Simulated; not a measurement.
An input:

```yaml
crystal:
  lattice:
    - [2.4606838289, 1.420676471, 4.2018095729]
    - [-2.4606838289, 1.420676471, 4.2018095729]
    - [0.0, -2.841352942, 4.2018095729]
  atoms:
    - { symbol: B, position: [0.0102027722, 0.6540006453, 0.0102027722] }
    - { symbol: B, position: [0.0102027722, 0.0102027722, 0.6540006453] }
    - { symbol: B, position: [0.6540006453, 0.0102027722, 0.0102027722] }
    - { symbol: B, position: [0.9897972278, 0.3459993547, 0.9897972278] }
    - { symbol: B, position: [0.3459993547, 0.9897972278, 0.9897972278] }
    - { symbol: B, position: [0.9897972278, 0.9897972278, 0.3459993547] }
    - { symbol: B, position: [0.2209036923, 0.6308008391, 0.2209036923] }
    - { symbol: B, position: [0.2209036923, 0.2209036923, 0.6308008391] }
    - { symbol: B, position: [0.6308008391, 0.2209036923, 0.2209036923] }
    - { symbol: B, position: [0.7790963077, 0.3691991609, 0.7790963077] }
    - { symbol: B, position: [0.3691991609, 0.7790963077, 0.7790963077] }
    - { symbol: B, position: [0.7790963077, 0.7790963077, 0.3691991609] }
hamiltonian:
  xc: revpbe0
  pseudopotentials:
    kind: paw
    paw:
      B: "pseudopotentials/B.paw"
basis:
  ecutwfc: 420
  fft_grid_basis: typed
kpoints:
  mp_grid: { grid: [3, 3, 3], shift: [0, 0, 0] }
magnetization:
  spin_polarized: false
scf:
  occupations: { method: fermi_dirac, width: 0.1 }
```

and its output:

```
Engine: dft, aarch64-unknown-linux-gnu
Pseudopotentials: kind: paw
Pseudopotential: B, paw, valence charge 3, recommended cutoff 420 eV (normal) 
Functional definition: revPBE0
  parameter a = 0.25
  parameter kappa = 1.245
  parameter beta = 0.06672455060314922
  exchange = (1 - a)*pbe_x(kappa = kappa, mu = beta*pi^2/3) + a*exact_x
  correlation = pbe_c(beta = beta)
Crystal: 12 atoms, lattice volume = 88.133 Å³
Basis set: ecut = 420 eV, 1731 PW (Γ)
Bands: 30, of which v1, the nominal top of the filled ones, is band 18 counted from 1 (17 counted from 0)
Symmetry: 12 space group operations
Space group: R-3m (ITA 166), of the structure as read, at distance tolerance 4.5e-5 Å
k-points: 6 of 27
Non-local potential: B, projectors of the file, l = 0: 2, l = 1: 2, l = 2: 1
PAW form: soft (Blöchl's): semilocal exchange-correlation on the pseudo side does not see the compensation charge
PAW frozen core: B, regenerated for the run's functional, and the local potential with it (the file was generated under x = pbe(κ = 0.804, μ = 0.2195149727645171), c = pbe(β = 0.06672455060314922))
PAW one-centre angular grid: B, 110 points (default); XC on 64 Gauss nodes
Initial density: superposition of atomic densities (neutral atoms: chi_scale 0, normalization atom), corrected by the library's trained network
Initial wavefunctions: pseudopotential atomic-orbital guess
Functional: x = revpbe(κ = 1.245, μ = 0.2195149727645171), c = pbe(β = 0.06672455060314922), warm-up for x = 0.75 revpbe(κ = 1.245, μ = 0.2195149727645171) + 0.25 exact, c = pbe(β = 0.06672455060314922)
SCF iter   1: F=—  HF=-1880.583309 eV  |F-HF|=—  |Δ(HF+E_count)|=         —  Δρ=6.82e-3  dr2=3.56e-2  ethr=1.77e-3  ⟨swp⟩=8.2  Hψ=902  notcnv=0
SCF iter   2: F=—  HF=-1880.576239 eV  |F-HF|=—  |Δ(HF+E_count)|=   7.07e-3  Δρ=3.00e-3  dr2=4.58e-3  ethr=9.90e-5  ⟨swp⟩=3.3  Hψ=321  notcnv=0
iter 3 solved again at ethr=1.17e-6 eV; its pass at ethr=1.27e-5 eV (dr2=4.22e-4 eV) is discarded
SCF iter   3: F=—  HF=-1880.576941 eV  |F-HF|=—  |Δ(HF+E_count)|=   7.02e-4  Δρ=6.47e-4  dr2=4.15e-4  ethr=1.17e-6  ⟨swp⟩=2.0  Hψ=637  notcnv=0
SCF iter   4: F=-1880.576973 eV  HF=-1880.576968 eV  |F-HF|=4.61e-6  |Δ(HF+E_count)|=   2.71e-5  Δρ=2.45e-4  dr2=3.94e-5  ethr=1.15e-6  ⟨swp⟩=3.0  Hψ=348  notcnv=0
SCF 1 stopped early in 4 iterations: F = -1880.576973 eV  dr2 = 3.94e-5
Initial density: handed on by an earlier stage of this run
Initial wavefunctions: those handed on with the density
Functional: x = 0.75 revpbe(κ = 1.245, μ = 0.2195149727645171) + 0.25 exact, c = pbe(β = 0.06672455060314922)
Frozen-core exchange: fock
SCF iter   1: F=—  HF=-1880.133682 eV  |F-HF|=—  |Δ(HF+E_count)|=         —  Δρ=4.68e-3  dr2=1.46e-2  ethr=1.09e-6  ⟨swp⟩=9.8  Hψ=1001  notcnv=0
SCF iter   2: F=—  HF=-1880.127862 eV  |F-HF|=—  |Δ(HF+E_count)|=   5.82e-3  Δρ=1.84e-3  dr2=3.05e-3  ethr=1.09e-6  ⟨swp⟩=4.0  Hψ=450  notcnv=0
SCF iter   3: F=—  HF=-1880.138800 eV  |F-HF|=—  |Δ(HF+E_count)|=   1.09e-2  Δρ=1.03e-3  dr2=7.05e-4  ethr=1.09e-6  ⟨swp⟩=4.0  Hψ=417  notcnv=0
SCF iter   4: F=—  HF=-1880.138548 eV  |F-HF|=—  |Δ(HF+E_count)|=   2.52e-4  Δρ=1.93e-4  dr2=6.40e-5  ethr=1.09e-6  ⟨swp⟩=3.0  Hψ=331  notcnv=0
SCF iter   5: F=—  HF=-1880.138822 eV  |F-HF|=—  |Δ(HF+E_count)|=   2.74e-4  Δρ=1.17e-4  dr2=1.39e-5  ethr=4.60e-8  ⟨swp⟩=4.3  Hψ=514  notcnv=0
SCF iter   6: F=-1880.138816 eV  HF=-1880.138818 eV  |F-HF|=1.45e-6  |Δ(HF+E_count)|=   3.91e-6  Δρ=2.82e-5  dr2=4.19e-6  ethr=3.15e-8  ⟨swp⟩=3.0  Hψ=352  notcnv=0
SCF 2 stopped early in 6 iterations: F = -1880.138816 eV  dr2 = 4.19e-6
hybrid outer 1: dexx = +1.332e-2 eV, tail = 1.60e-5 eV
Frozen-core exchange: fock
SCF iter   1: F=—  HF=-1880.138744 eV  |F-HF|=—  |Δ(HF+E_count)|=         —  Δρ=1.62e-5  dr2=2.55e-7  ethr=2.22e-7  ⟨swp⟩=6.5  Hψ=524  notcnv=0
iter 2 solved again at ethr=3.07e-11 eV; its pass at ethr=6.23e-10 eV (dr2=1.10e-8 eV) is discarded
SCF iter   2: F=-1880.138744 eV  HF=-1880.138744 eV  |F-HF|=3.19e-9  |Δ(HF+E_count)|=   2.04e-8  Δρ=5.88e-6  dr2=4.70e-8  ethr=3.07e-11  ⟨swp⟩=2.5  Hψ=720  notcnv=0  defer=2
SCF 3 converged in 2 iterations: F = -1880.138744 eV  dr2 = 4.70e-8
hybrid outer 2: dexx = +2.430e-7 eV, tail = 9.87e-8 eV, Δε = 1.19e-3 eV (about 1.11e-4 eV left of the loop's levels)
hybrid SCF converged: 2 outer / 8 inner (+4 warm-up), last move |dexx| = 2.43e-7 eV, tail = 9.87e-8 eV
Stability not checked: this state was not tested for a lower state beside it, because the functional holds exact exchange (a hybrid, or Hartree-Fock), whose exchange loop this test does not read (fock_operator; see scf.lower_state_search)
Free energy (F): -1880.138744 eV
Frozen-core exchange: fock
Harris-Foulkes:  -1880.138744 eV  (|F-HF|=3.19e-9)
Internal energy: -1880.138744 eV  (E = F + TS)
E sigma→0 (E₀):  -1880.138744 eV
Entropy (-TS):   -0.000000 eV (-0.000 meV/atom)
Fermi energy:    9.628897 eV
--- Per-component energies (eV) ---
  E_band       = 35.868732
  E_kinetic    = 591.522409
  E_local      = -362.857838  (includes V_loc(G=0)·N_el)
  E_nonlocal   = 129.189684
  E_hartree    = 111.398877
  E_xc         = -302.818896
  E_vxc        = -359.306400  (∫ρ·V_xc dr)
  E_exx        = -78.738481  (= α·E_x^exact, valence–valence)
  E_paw        = -957.950273  (= ΣΔE_a)
  E_vpaw       = -28.000165  (= ΣTr[D̂ρ^β])
  E_aug_tail   = -0.000030  (compensation charges beyond the density's cutoff)
  E_ewald      = -1009.649823
  E_core_change = -0.234374  (= ΣΔE_core)
  E_smearing   = -0.000000  (= −TS)
  E_closure    = -0.000000  (closes the sum)
  Σ components = -1880.138744   (vs F -1880.138744, Δ=0.00e0)
--- Band table (eV; the first three rows and the last of 6) ---
  k-point 0: bands = ["-9.7136", "-3.4649", "-3.1694", "-3.1694", "-1.8527", "-1.1901", "-1.1901", "-0.9374", "0.9476", "0.9476", "1.0556", "2.1366", "3.4333", "3.4333", "6.7726", "7.1058", "7.1058", "7.9183", "11.0543"]
  k-point 1: bands = ["-9.0816", "-5.8616", "-3.7577", "-3.7248", "-2.1599", "-1.1065", "-0.1821", "0.7795", "0.9283", "1.4603", "2.3006", "4.0120", "4.3518", "4.7559", "5.3049", "5.7011", "5.9641", "7.3647", "11.7270"]
  k-point 2: bands = ["-8.9222", "-5.6211", "-4.3842", "-4.2093", "-2.7008", "-1.5381", "0.9208", "1.1278", "1.7034", "1.7150", "3.7023", "4.1847", "4.4168", "4.8152", "5.1294", "5.3077", "5.5436", "6.0992", "11.8400"]
  k-point 5: bands = ["-8.6441", "-5.9211", "-5.3109", "-4.0714", "-2.5078", "0.1453", "0.5532", "0.7046", "1.0093", "1.6138", "3.7849", "4.1191", "4.8149", "5.0542", "5.1611", "5.4554", "6.2722", "6.6390", "11.2206"]
  guard bands above this table: 11 of the run's 30 bands. The solve was not asked for them (output.publish_guard_bands: true or output.eigenvalues: true publishes all)
```

The run behind this (12 atoms in its input) took 3.4 s of wall time on 8 threads (processor not recorded). The program was a development build.
